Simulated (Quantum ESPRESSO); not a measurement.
# MgO (Periclase): modes at Γ and the response to a field, part 2 of 5

Which modes does MgO (Periclase) have at the zone centre?

Quantum ESPRESSO 7.5; DFT PBE, scalar-relativistic, plane waves, PseudoDojo norm-conserving pseudopotentials.

So far. Step 2 (A first look): A gap of 4.7 eV opens on this mesh, so the crystal is taken as an insulator; the start stands at 4.0 GPa. Step 4 (Ground state): The cell stands at -0.012 GPa, close enough for phonons.

The database entry behind the starting cell differs from later determinations by our own check (about 0.1 % long), so it need not match the best structure at ambient conditions.

## (5) Zone-centre response

At q = 0 one unit cell holds all displacements; symmetry groups them into irreducible representations that are solved one by one. The response to a field gives ε∞ and the Born charges, which polar modes need.

The input, ph.in:

```
phonons
&inputph
   prefix = 'x'
   outdir = './tmp'
   fildyn = 'g.dyn'
   tr2_ph = 1.0d-18
   epsil = .true.
/
0.000000000000 0.000000000000 0.000000000000
```

Launch:

```console
$ OMP_NUM_THREADS=1 mpirun -n 4 ph.x -nk 4 -in ph.in > ph.out
```

Output:

```text
[banners, grids, parts of the stress and lines that vanish by symmetry left out]
[banner, memory and clock lines left out]
Program PHONON v.7.5

     ./tmp/x.save/

     IMPORTANT: XC functional enforced from input :
     Exchange-correlation= PBE
                           (   1   4   3   4   0   0   0)
     Any further DFT definition will be discarded
     Please, verify this is what you really want

     G-vector sticks info

     Reading collected, re-writing distributed wavefunctions in ./tmp/

     Number and degeneracy of irreps per q-point
       N         xq(1)         xq(2)         xq(3)   N irreps
       1   0.000000000   0.000000000   0.000000000       2
        3   3

     Calculation of q =    0.0000000   0.0000000   0.0000000

     phonons

     bravais-lattice index     =            2
     lattice parameter (alat)  =       8.0370  a.u.
     unit-cell volume          =     129.7837 (a.u.)^3
     number of atoms/cell      =            2
     number of atomic types    =            2
     kinetic-energy cut-off    =      92.0000  Ry
     charge density cut-off    =     368.0000  Ry
     convergence threshold     =      1.0E-18
     beta                      =       0.7000
     number of iterations used =            4
     Exchange-correlation= PBE
                           (   1   4   3   4   0   0   0)

     celldm(1)=    8.03699  celldm(2)=    0.00000  celldm(3)=    0.00000
     celldm(4)=    0.00000  celldm(5)=    0.00000  celldm(6)=    0.00000

     crystal axes: (cart. coord. in units of alat)
               a(1) = ( -0.5000  0.0000  0.5000 )
               a(2) = (  0.0000  0.5000  0.5000 )
               a(3) = ( -0.5000  0.5000  0.0000 )

     reciprocal axes: (cart. coord. in units 2 pi/alat)
               b(1) = ( -1.0000 -1.0000  1.0000 )
               b(2) = (  1.0000  1.0000  1.0000 )
               b(3) = ( -1.0000  1.0000 -1.0000 )

     Atoms inside the unit cell:

     Cartesian axes

     site n.  atom      mass           positions (alat units)
        1  Mg     24.3050   tau(    1) = (    0.00000    0.00000    0.00000  )
        2  O      15.9990   tau(    2) = (   -0.50000    0.50000    0.50000  )

     Computing dynamical matrix for
                    q = (   0.0000000   0.0000000   0.0000000 )

     49 Sym.Ops. (with q -> -q+G )

     G cutoff =  602.1085  (  15473 G-vectors)     FFT grid: ( 36, 36, 36)
     number of k points=    72
                       cart. coord. in units 2pi/alat
        k(    1) = (   0.0000000   0.0000000   0.0000000), wk =   0.0011574
        k(    2) = (  -0.0833333   0.0833333  -0.0833333), wk =   0.0092593
        k(    3) = (  -0.1666667   0.1666667  -0.1666667), wk =   0.0092593
        [... further k-points left out ...]

     PseudoPot. # 1 for Mg read from file:
     ./pseudo/Mg.upf
     Pseudo is Norm-conserving, Zval = 10.0
     Using radial grid of 1510 points,  4 beta functions with:
                l(1) =   0
                l(2) =   0
                l(3) =   1
                l(4) =   1

     PseudoPot. # 2 for O  read from file:
     ./pseudo/O.upf
     Pseudo is Norm-conserving + core correction, Zval =  6.0
     Using radial grid of  936 points,  5 beta functions with:
                l(1) =   0
                l(2) =   0
                l(3) =   1
                l(4) =   1
                l(5) =   2

     Mode symmetry, O_h (m-3m)  point group:

     Electric field:
     Dielectric constant
     Born effective charges as d Force / d E

     Atomic displacements:
     There are    2 irreducible representations

     Representation     1      3 modes -  To be done

     Representation     2      3 modes -  To be done

     Alpha used in Ewald sum =   2.8000

     Electric Fields Calculation

      iter #   1   av.it.:   5.9
      thresh= 1.000E-02 alpha_mix =  0.700 |ddv_scf|^2 =  1.326E-08

      iter #   2   av.it.:  11.4
      thresh= 1.152E-05 alpha_mix =  0.700 |ddv_scf|^2 =  9.266E-10

      iter #   3   av.it.:  10.7
      thresh= 3.044E-06 alpha_mix =  0.700 |ddv_scf|^2 =  4.662E-11

      iter #   4   av.it.:  10.5
      thresh= 6.828E-07 alpha_mix =  0.700 |ddv_scf|^2 =  3.218E-13

      iter #   5   av.it.:  11.8
      thresh= 5.672E-08 alpha_mix =  0.700 |ddv_scf|^2 =  6.515E-16

      iter #   6   av.it.:  11.6
      thresh= 2.553E-09 alpha_mix =  0.700 |ddv_scf|^2 =  1.739E-17

      iter #   7   av.it.:  11.4
      thresh= 4.171E-10 alpha_mix =  0.700 |ddv_scf|^2 =  2.434E-19

     End of electric fields calculation

          Dielectric constant in cartesian axis

          (       3.228518132      -0.000000000      -0.000000000 )
          (      -0.000000000       3.228518132       0.000000000 )
          (      -0.000000000       0.000000000       3.228518132 )

          Effective charges (d Force / dE) in cartesian axis without acoustic sum rule applied (asr)

           atom    1  Mg    Mean Z*:        2.00134
      Ex  (        2.00134       -0.00000        0.00000 )
      Ey  (       -0.00000        2.00134       -0.00000 )
      Ez  (        0.00000       -0.00000        2.00134 )
           atom    2  O     Mean Z*:       -2.00075
      Ex  (       -2.00075       -0.00000       -0.00000 )
      Ey  (       -0.00000       -2.00075        0.00000 )
      Ez  (       -0.00000        0.00000       -2.00075 )

          Effective charges Sum: Mean:        0.00059
              0.00059       -0.00000       -0.00000
             -0.00000        0.00059       -0.00000
             -0.00000       -0.00000        0.00059

          Effective charges (d Force / dE) in cartesian axis with asr applied:
           atom    1  Mg    Mean Z*:        2.00105
      E*x (        2.00105        0.00000        0.00000 )
      E*y (        0.00000        2.00105       -0.00000 )
      E*z (        0.00000       -0.00000        2.00105 )
           atom    2  O     Mean Z*:       -2.00105
      E*x (       -2.00105       -0.00000       -0.00000 )
      E*y (       -0.00000       -2.00105        0.00000 )
      E*z (       -0.00000        0.00000       -2.00105 )

     Representation #   1 modes #   1   2   3

     Self-consistent Calculation

      iter #   1   av.it.:   6.9
      thresh= 1.000E-02 alpha_mix =  0.700 |ddv_scf|^2 =  1.067E-06

      iter #   2   av.it.:  11.8
      thresh= 1.033E-04 alpha_mix =  0.700 |ddv_scf|^2 =  5.887E-09

      iter #   3   av.it.:  11.8
      thresh= 7.673E-06 alpha_mix =  0.700 |ddv_scf|^2 =  1.774E-10

      iter #   4   av.it.:  11.8
      thresh= 1.332E-06 alpha_mix =  0.700 |ddv_scf|^2 =  1.281E-12

      iter #   5   av.it.:  11.9
      thresh= 1.132E-07 alpha_mix =  0.700 |ddv_scf|^2 =  5.766E-15

      iter #   6   av.it.:  11.7
      thresh= 7.593E-09 alpha_mix =  0.700 |ddv_scf|^2 =  1.839E-16

      iter #   7   av.it.:  11.5
      thresh= 1.356E-09 alpha_mix =  0.700 |ddv_scf|^2 =  1.582E-18

      iter #   8   av.it.:  11.9
      thresh= 1.258E-10 alpha_mix =  0.700 |ddv_scf|^2 =  2.842E-20

     End of self-consistent calculation

     Convergence has been achieved

     Representation #   2 modes #   4   5   6

     Self-consistent Calculation

      iter #   1   av.it.:   7.9
      thresh= 1.000E-02 alpha_mix =  0.700 |ddv_scf|^2 =  4.050E-06

      iter #   2   av.it.:  11.9
      thresh= 2.013E-04 alpha_mix =  0.700 |ddv_scf|^2 =  2.554E-08

      iter #   3   av.it.:  12.3
      thresh= 1.598E-05 alpha_mix =  0.700 |ddv_scf|^2 =  9.169E-10

      iter #   4   av.it.:  11.1
      thresh= 3.028E-06 alpha_mix =  0.700 |ddv_scf|^2 =  5.943E-11

      iter #   5   av.it.:  11.2
      thresh= 7.709E-07 alpha_mix =  0.700 |ddv_scf|^2 =  1.398E-13

      iter #   6   av.it.:  12.2
      thresh= 3.739E-08 alpha_mix =  0.700 |ddv_scf|^2 =  5.325E-16

      iter #   7   av.it.:  11.3
      thresh= 2.308E-09 alpha_mix =  0.700 |ddv_scf|^2 =  4.331E-17

      iter #   8   av.it.:  11.8
      thresh= 6.581E-10 alpha_mix =  0.700 |ddv_scf|^2 =  1.180E-19

     End of self-consistent calculation

     Convergence has been achieved

     Number of q in the star =    1
     List of q in the star:
          1   0.000000000   0.000000000   0.000000000

          Dielectric constant in cartesian axis

          (       3.228518132      -0.000000000      -0.000000000 )
          (      -0.000000000       3.228518132       0.000000000 )
          (      -0.000000000       0.000000000       3.228518132 )

          Effective charges (d Force / dE) in cartesian axis without acoustic sum rule applied (asr)

           atom    1  Mg    Mean Z*:        2.00134
      Ex  (        2.00134       -0.00000        0.00000 )
      Ey  (       -0.00000        2.00134       -0.00000 )
      Ez  (        0.00000       -0.00000        2.00134 )
           atom    2  O     Mean Z*:       -2.00075
      Ex  (       -2.00075       -0.00000       -0.00000 )
      Ey  (       -0.00000       -2.00075        0.00000 )
      Ez  (       -0.00000        0.00000       -2.00075 )

          Effective charges Sum: Mean:        0.00059
              0.00059       -0.00000       -0.00000
             -0.00000        0.00059       -0.00000
             -0.00000       -0.00000        0.00059

          Effective charges (d Force / dE) in cartesian axis with asr applied:
           atom    1  Mg    Mean Z*:        2.00105
      E*x (        2.00105        0.00000        0.00000 )
      E*y (        0.00000        2.00105       -0.00000 )
      E*z (        0.00000       -0.00000        2.00105 )
           atom    2  O     Mean Z*:       -2.00105
      E*x (       -2.00105       -0.00000       -0.00000 )
      E*y (       -0.00000       -2.00105        0.00000 )
      E*z (       -0.00000        0.00000       -2.00105 )

     Diagonalizing the dynamical matrix

     q = (    0.000000000   0.000000000   0.000000000 )

 **************************************************************************
     freq (    1) =       1.759194 [THz] =      58.680409 [cm-1]
     freq (    2) =       1.759194 [THz] =      58.680409 [cm-1]
     freq (    3) =       1.759194 [THz] =      58.680409 [cm-1]
     freq (    4) =      11.080454 [THz] =     369.604174 [cm-1]
     freq (    5) =      11.080454 [THz] =     369.604174 [cm-1]
     freq (    6) =      11.080454 [THz] =     369.604174 [cm-1]
 **************************************************************************

     Mode symmetry, O_h (m-3m)  point group:

     freq (   1-   3) =         58.7  [cm-1]   --> T_1u G_15  G_4- I
     freq (   4-   6) =        369.6  [cm-1]   --> T_1u G_15  G_4- I
```

Wall time 80 s (4 MPI ranks of Intel Xeon Platinum 8488C (Sapphire Rapids), shared host).

Read from the output:

```yaml
miss_of_the_charge_sum_rule: 5.90e-4 e
largest_acoustic_frequency_at_the_zone_centre_before_the_sum_rule: 58.68 cm⁻¹
highest_optical_zone_centre_mode_no_lo_to_term: 369.6 cm⁻¹
lowest_optical_zone_centre_mode: 369.6 cm⁻¹
mean_high_frequency_dielectric_constant: 3.228
largest_born_charge_in_size_third_of_the_trace: 2.001 e
```

Born charge (rows field, columns displacement), before the sum rule (e), principal values of the symmetric part by kind of site:

```csv
atom,atoms with these values,low,middle,high,mean
Mg1,1,2.00,2.00,2.00,2.00
O2,1,-2.00,-2.00,-2.00,-2.00
```

In full for Mg1:

```
2.00 0.00 0.00
0.00 2.00 0.00
0.00 0.00 2.00
```

High-frequency dielectric tensor:

```
3.23 0.00 0.00
0.00 3.23 0.00
0.00 0.00 3.23
```

The acoustic modes at Γ come out as far as 58.7 cm⁻¹ from zero, where they should vanish, a sizeable error of basis and grid; the Born charges miss their sum rule by 5.9e-4 e, which is good.

## (6) Zone-centre analysis

A rigid shift of the crystal must cost nothing, but grids and finite bases break this; the acoustic sum rule is imposed before the matrix is diagonalised again. With Born charges the intensities follow, and the static dielectric tensor.

The input, dynmat.in:

```
&input
   fildyn = 'g.dyn'
   asr = 'simple'
   fileig = 'dynmat.eig'
   lperm = .true.
/
```

Launch:

```console
$ dynmat.x -in dynmat.in > dynmat.out
```

Output:

```text
[banner, memory and clock lines left out]
Program DYNMAT v.7.5

     Reading Dynamical Matrix from file g.dyn
     ...Force constants read
     ...epsilon and Z* read
     A direction for q was not specified:TO-LO splitting will be absent

     Polarizability (A^3 units)
     multiply by 0.573776 for Clausius-Mossotti correction
         3.410592   -0.000000   -0.000000
        -0.000000    3.410592    0.000000
        -0.000000    0.000000    3.410592

     IR activities are in (D/A)^2/amu units

# mode   [cm-1]    [THz]      IR
    1     -0.00   -0.0000    0.0000
    2     -0.00   -0.0000    0.0000
    3     -0.00   -0.0000    0.0000
    4    366.29   10.9811    9.5751
    5    366.29   10.9811    9.5751
    6    366.29   10.9811    9.5751

Electronic dielectric permittivity tensor (relative, adimensional)
         3.228518   -0.000000   -0.000000
        -0.000000    3.228518    0.000000
        -0.000000    0.000000    3.228518

 ... with zone-center polar mode contributions
        11.142924    0.000000    0.000000
         0.000000   11.142924    0.000000
         0.000000    0.000000   11.142924
```

Run time: 0.68 s. Hardware: 1 thread.

Read from the output:

```
highest optical zone-centre mode (no LO-TO term) : 366.3 cm⁻¹
lowest optical zone-centre mode                  : 366.3 cm⁻¹
mean static dielectric constant                  : 11.14
```

Unit eigenvectors of the mass-weighted matrix after the sum rule; no LO-TO term. Modes at Γ, with each element's share of the kinetic energy:

```csv
mode,frequency (cm⁻¹),symmetry,Mg %,O %
1,0.0,acoustic,60,40
2,0.0,acoustic,60,40
3,0.0,acoustic,60,40
4,366.3,T1u,40,60
5,366.3,T1u,40,60
6,366.3,T1u,40,60
```

Displacements in mode 6 (366.3 cm⁻¹), the largest set to 1:
```
Mg1 -0.66  0.00  0.00
O2   1.00  0.00  0.00
```

Degenerate modes summed, no LO-TO term. Lines of the infrared spectrum (strongest = 100):

```csv
position (cm⁻¹),lines merged,label,"IR intensity, relative"
366,3,T1u,100
```

Static dielectric tensor (ions relaxed, fixed cell):

```
11.14  0.00  0.00
 0.00 11.14  0.00
 0.00  0.00 11.14
```

The rule also moves an optical mode by 3.3 cm⁻¹.

(Continued in part 3 of 5.)

[Host names and launcher messages were left out of these logs when they were recorded.]

[Logs are printed without paths, hosts, clocks, repeated set-up lines and the standing remarks that a program may print on its own settings, such as how far it seeks lower states.]

[Hosts, paths, dates, database ids (printed as entryN), source tags and the programs' standing remarks are cut or masked in the printed files.]
